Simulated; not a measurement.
# Screening candidate structures of Hf5S3

Method: DFT PBE, scalar-relativistic, plane waves, PAW. Each cell gets a short relaxation within its symmetry: 420 eV, a coarse mesh through Γ, smearing of 0.2 eV, at most 16 steps to 0.08 eV/Å and 0.8 GPa. No spin polarisation. Energies are free energies per atom, good to about 0.1 eV/atom between metallic cells, end volumes are rough, and groups of ends are read at 0.1 Å.

The candidates are structure types from databases with the species swapped, cells proposed by chemical analogy and random cells on Wyckoff sites, with guessed sizes.

```tsv
#	made from	sites	V start (Å³/atom)
1	random sites (P6/mmm)	Hf 2e, 2d, 1a; S 3f	25.1
2	Yb3Si5 cell (P-62m)	Hf 2d, 3g; S 3f	25.3
3	Ti3Pd5 cell (P4/mmm)	Hf 2g, 1a, 2h; S 2h, 1b	22.0
4	proposed by analogy (P6_3/mcm)	Hf 6g, 4d; S 6g	20.1
5	random sites (Pm-3m)	Hf 1a, 3c, 1b; S 3d	22.4
6	random sites (P4/mmm)	Hf 4j, 1a; S 2f, 1b	25.4
7	Fe5Co3 cell (Im-3m)	Hf 2a, 8c; S 6b	20.4
8	proposed by analogy (I4/mcm)	Hf 16k, 4b; S 4a, 8h	20.1
9	proposed by analogy (P-6m2)	Hf 2i, 1e, 2g; S 2g, 1d	20.0
10	proposed by analogy (I4/mcm)	Hf 4c, 16l; S 8h, 4a	20.1
11	Ti3Al5 cell (P4/mmm)	Hf 4i, 1a; S 1b, 1c, 1d	22.1
12	random sites (P6/mmm)	Hf 3f, 1a, 1b; S 3g	20.3
13	Zn5Pd3 cell (P4/mmm)	Hf 2g, 2g, 1c; S 2h, 1d	20.1
14	random sites (Pm-3m)	Hf 3d, 1a, 1b; S 3c	22.9
15	Li3Mg5 cell (I4/mmm)	Hf 8f, 2a; S 4c, 2b	28.2
16	random sites (P6/mmm)	Hf 4h, 1a; S 2c, 1b	21.8
17	random sites (P6/mmm)	Hf 2c, 3g; S 3f	23.6
```

Q: Which candidates end lowest after the short relaxation, and how do the others rank?

A: The lowest end has space group P-6m2 (No. 187) and 18.9 Å³/atom; only candidate 9 reaches it. The lowest start before relaxing, candidate 9, is that one.

| # | E start (eV/atom) | E end (eV/atom) | end group | V end (Å³/atom) | finished | same end as |
| --- | --- | --- | --- | --- | --- | --- |
| 9 | 0.08 | 0.00 | P-6m2 | 18.9 | yes | - |
| 10 | 0.52 | 0.27 | I4/mcm | 17.5 | yes | - |
| 13 | 0.55 | 0.31 | P4/mmm | 18.2 | yes | - |
| 8 | 0.67 | 0.36 | I4/mcm | 18.2 | yes | - |
| 3 | 0.81 | 0.37 | P4/mmm | 18.2 | yes | - |
| 4 | 0.59 | 0.43 | P6_3/mcm | 17.3 | yes | - |
| 15 | 1.58 | 0.60 | I4/mmm | 18.0 | yes | - |
| 7 | 0.71 | 0.62 | Im-3m | 18.2 | yes | - |
| 11 | 1.12 | 0.65 | P4/mmm | 18.4 | yes | - |
| 14 | 0.89 | 0.76 | Pm-3m | 19.7 | yes | - |
| 5 | 0.85 | 0.76 | Pm-3m | 19.9 | yes | 14 |
| 2 | 2.42 | 0.88 | P-62m | 18.8 | yes | - |
| 17 | 4.11 | 1.06 | P6/mmm | 35.3 | yes | - |
| 16 | 1.36 | 1.14 | P6/mmm | 20.4 | yes | - |
| 12 | 2.04 | 1.17 | P6/mmm | 21.8 | yes | - |
| 6 | 3.30 | 1.43 | P4/mmm | 29.2 | yes | - |
| 1 | 2.13 | 1.58 | P6/mmm | 25.4 | yes | - |

Energies count from the lowest end; groups are read at 0.1 Å. Ends are matched loosely, so a merged end can be a slightly distorted copy, and ends listed apart can be strained forms of one structure.

Spin–orbit coupling, which can matter for Hf, is left out. Some types were kept out of the candidates beforehand, so the set may lack a known form.

Cost: 17 of the runs behind this (PBE cell relaxation; inputs of 8 to 16 atoms) took 52 s to 27 min of wall time each (median 4.6 min), on one thread of AMD EPYC 7571. Launch command: `dft run input.yaml --threads 1 --pin off --max-ram 2560MiB --backend cpu --events-out ev --progress --plain --runs-dir out`. The hosts were shared with other jobs. The program was a development build.
